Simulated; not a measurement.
Computed with DFT PBE, scalar-relativistic, plane waves, PAW, and for the lanthanide a 4f-in-core norm-conserving potential. All cells share a 690 eV cutoff and Γ-centred k meshes spaced at most about 0.3 Å⁻¹ (about 0.25 or finer for metals, 2π included). No spin polarisation in the final relaxations.

Temperature and zero-point effects are left out. All come from trial cells, and lower structures may exist.

Question: Which of these relaxed structures of TmZnS3 is the lowest in energy?
A.

Space group P4/mmm (No. 123). a = 3.665 Å, b = 3.665 Å, c = 7.935 Å, α = 90.00°, β = 90.00°, γ = 90.00°
| atom | site | symmetry | x | y | z |
| --- | --- | --- | --- | --- | --- |
| Tm | 1b | 4/mmm | 0.0000 | 0.0000 | 0.5000 |
| Zn | 1c | 4/mmm | 0.5000 | 0.5000 | 0.0000 |
| S | 2g | 4mm | 0.0000 | 0.0000 | 0.1622 |
| S | 1d | 4/mmm | 0.5000 | 0.5000 | 0.5000 |

B.

Space group Pm-3m (No. 221). a = 4.638 Å, b = 4.638 Å, c = 4.638 Å, α = 90.00°, β = 90.00°, γ = 90.00°
```tsv
atom	site	symmetry	x	y	z
Tm	1a	m-3m	0.0000	0.0000	0.0000
Zn	1b	m-3m	0.5000	0.5000	0.5000
S	3c	4/mm.m	0.0000	0.5000	0.5000
```

C.

Space group Pm-3m (No. 221). a = 5.159 Å, b = 5.159 Å, c = 5.159 Å, α = 90.00°, β = 90.00°, γ = 90.00°
```
atom  site  symmetry       x       y       z
  Tm    1b      m-3m  0.5000  0.5000  0.5000
  Zn    1a      m-3m  0.0000  0.0000  0.0000
   S    3c    4/mm.m  0.5000  0.5000  0.0000
```

D.

Space group P6/mmm (No. 191). a = 5.371 Å, b = 5.371 Å, c = 6.079 Å, α = 90.00°, β = 90.00°, γ = 120.00°
| atom | site | symmetry | x | y | z |
| --- | --- | --- | --- | --- | --- |
| Tm | 1b | 6/mmm | 0.0000 | 0.0000 | 0.5000 |
| Zn | 1a | 6/mmm | 0.0000 | 0.0000 | 0.0000 |
| S | 3g | mmm | 0.5000 | 0.0000 | 0.5000 |

Answer: A. It has space group P4/mmm (No. 123); the next, B, with the cubic perovskite type, space group Pm-3m (No. 221), lies 148 meV/atom higher. Counting S atoms around Tm and Zn (those within 1.25 times the shortest such distance or 1.15 times the sum of covalent radii, 1.27 where that leaves under three; the shortest distance is added where it exceeds 1.18 times the sum of covalent radii), the lowest has Tm 6, Zn 8 from 2.9 Å and the next has Tm 12, Zn 6.

In P4/mmm, Pm-3m at 20.0 Å³/atom, P6/mmm, Pm-3m at 27.5 Å³/atom an odd number of valence electrons (the lanthanide is held trivalent, its 4f shell in the core) allows no gap without spin; another valence of the lanthanide, a larger cell or a magnetic state could open one. A magnetic state wasn't ruled out in cells without spin, among them Pm-3m at 27.5 Å³/atom. Cells relaxed within their symmetry can be saddle points. Some structure types and database cells were kept out of the candidates from the start, so a known form may be missing.

The lanthanide is trivalent by construction, without f bands, f moments or other valences.

Cost: 4 of the runs behind this (PBE cell relaxation; inputs of 5 atoms) took 99 s to 4.2 min of wall time each, on one thread of Intel Xeon at 2.5 GHz (Skylake/Cascade Lake). Launch command: `dft run input.yaml --threads 1 --pin off --max-ram 2560MiB --backend cpu --events-out ev --progress --plain --runs-dir out`. The hosts were shared, so the times are rough. The program was a development build.
